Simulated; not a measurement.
## Cs$_{2}$PbCl$_{6}$ single point

Input file of the program:

```yaml
crystal:
  lattice:
    - [0.0, 5.024835, 5.024835]
    - [5.024835, 0.0, 5.024835]
    - [5.024835, 5.024835, 0.0]
  atoms:
    - { symbol: Cs, position: [0.25, 0.25, 0.25] }
    - { symbol: Cs, position: [0.75, 0.75, 0.75] }
    - { symbol: Pb, position: [0.0, 0.0, 0.0] }
    - { symbol: Cl, position: [0.76, 0.24, 0.24] }
    - { symbol: Cl, position: [0.24, 0.76, 0.24] }
    - { symbol: Cl, position: [0.24, 0.76, 0.76] }
    - { symbol: Cl, position: [0.76, 0.24, 0.76] }
    - { symbol: Cl, position: [0.24, 0.24, 0.76] }
    - { symbol: Cl, position: [0.76, 0.76, 0.24] }
  symmetry: { tolerance: 0.0003 }
kpoints:
  mp_grid: { grid: [5, 5, 5], shift: [0, 0, 0] }
  band_path:
    path:
      - [0.0, 0.0, 0.0]
      - [0.5, 0.0, 0.5]
      - [0.625, 0.25, 0.625]
      - [0.375, 0.375, 0.75]
      - [0.0, 0.0, 0.0]
      - [0.5, 0.5, 0.5]
      - [0.5, 0.25, 0.75]
      - [0.5, 0.0, 0.5]
    npoints: 8
magnetization:
  spin_polarized: false
scf:
  occupations: { method: fermi_dirac, width: 0.0214 }
  lower_state_search: "off"
  max_iter: 200
hamiltonian:
  pseudopotentials: { kind: paw }
  xc: r2scan
basis:
  ecutwfc: 500
  fft_grid_basis: typed
output:
  forces: true
  stress: true
  eigenvalues: true
  bader: true
  populations: true
  elf: true
  write_potential: true
  volumetric_format: npy
  dos:
    e_range: [-12, 8]
    de: 0.05
    projected: { site_lists: { Cl: [Cl], Cs: [Cs], Pb: [Pb] } }
checkpoint:
  read: saved_state
```

The saved state is an earlier solution for the same cell, perhaps on another mesh. 

Output (shortened):

```
Free energy (F): -29807.5167 eV
Harris-Foulkes:  -29807.5167 eV  (|F-HF|=4.60e-8)
Internal energy: -29807.5167 eV  (E = F + TS)
E sigma→0 (E₀):  -29807.5167 eV
Fermi energy:    4.2622 eV
--- Per-component energies (eV) ---
  E_band       = -304.5125
  E_kinetic    = 1554.6443
  E_local      = -3663.6597  (includes V_loc(G=0)·N_el)
  E_nonlocal   = 586.4538
  E_hartree    = 1379.3508
  E_xc         = -1159.3927
  E_vxc        = -1229.9387  (∫ρ·V_xc dr)
  E_paw        = -24633.3201  (= ΣΔE_a)
  E_vpaw       = -375.9920  (= ΣTr[D̂ρ^β])
  E_aug_tail   = 0.0002  (compensation charges beyond the density's cutoff)
  E_vtau       = 65.2779  (kinetic-family band-sum trace: ∫τ·v_τ [+ j·A + Jᵃ·Aᵃ] dr)
  E_ewald      = -3871.8402
  E_core_change = 0.2468  (= ΣΔE_core)
  E_smearing   =  0.0000  (= −TS)
--- Forces (eV/Å), atoms counted from 1 ---
  atom   1  Cs     0.0000     0.0000     0.0000
  atom   2  Cs     0.0000     0.0000     0.0000
  atom   3  Pb     0.0000     0.0000     0.0000
  atom   4  Cl     1.5859     0.0000     0.0000
  atom   5  Cl     0.0000     1.5859     0.0000
  atom   6  Cl    -1.5859     0.0000     0.0000
  atom   7  Cl     0.0000    -1.5859     0.0000
  atom   8  Cl     0.0000     0.0000     1.5859
  atom   9  Cl     0.0000     0.0000    -1.5859
--- Stress (GPa, compression-positive) ---
        6.9387       0.0000       0.0000
        0.0000       6.9387       0.0000
        0.0000       0.0000       6.9387
  P = ⅓ Tr σ = 6.9387 GPa (69.387 kbar)
--- Bader charges: 9 sites ---
  site symbol  charge [e]  shift [e]
     0     Cs      0.8693     0.0000
     1     Cs      0.8693     0.0000
     2     Pb      1.8534     0.0007
     3     Cl     -0.5987     0.0001
     4     Cl     -0.5987     0.0001
     5     Cl     -0.5987     0.0001
     6     Cl     -0.5987     0.0001
     7     Cl     -0.5987     0.0001
     8     Cl     -0.5987     0.0001
```

Total energies depend on the potentials used, so only differences within one code and one set of settings carry meaning.

Origin: a known structure type with other elements, at an estimated volume, so it need not be a known compound. Caveats: atoms or cell far from equilibrium.

Cost: the run behind this (9 atoms in its input) took 1.8 min (wall time) on one thread (processor not recorded). The program was a development build.
